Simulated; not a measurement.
Al5Fe2Co3 (P4/mmm) at 2 levels of theory

One geometry, relaxed with PBE; plane waves with PAW potentials, scalar-relativistic. Collinear spin, ending at 1.0 μB a primitive cell. Gaps are the least over mesh and band path; pressure is positive in compression.

```
CELL_PARAMETERS angstrom
2.85861 0.00000 0.00000
0.00000 2.85861 0.00000
0.00000 0.00000 14.31023
ATOMIC_POSITIONS crystal
Al 0.00000 0.00000 0.60003
Al 0.00000 0.00000 0.80040
Al 0.00000 0.00000 0.00000
Al 0.00000 0.00000 0.19960
Al 0.00000 0.00000 0.39997
Fe 0.50000 0.50000 0.89984
Fe 0.50000 0.50000 0.10016
Co 0.50000 0.50000 0.69844
Co 0.50000 0.50000 0.30156
Co 0.50000 0.50000 0.50000
```

```tsv
level	cutoff (eV)	k mesh	gap (eV)	pressure (GPa)	largest moment (μB)
PBE	420	14×14×4	0	0.0	0.60
```

Q: What comes out on the same cell with LDA?

A:
| level | cutoff (eV) | k mesh | gap (eV) | pressure (GPa) | largest moment (μB) |
| --- | --- | --- | --- | --- | --- |
| LDA | 420 | 14×14×4 | 0 | -11.2 | 0.56 |

The structure comes from a generated guess; another structure or a mixture of phases may lie lower.

Run times: 3 of the runs behind this (inputs of 10 atoms) took 86 s to 2.3 min of wall time each, on 4 threads of Arm Neoverse V2. Among them: LDA single point, 1.8 min; PBE cell relaxation, 2.3 min. The times give a sense of scale, and aren't a controlled comparison. The hosts were shared with other jobs. The program was a development build.
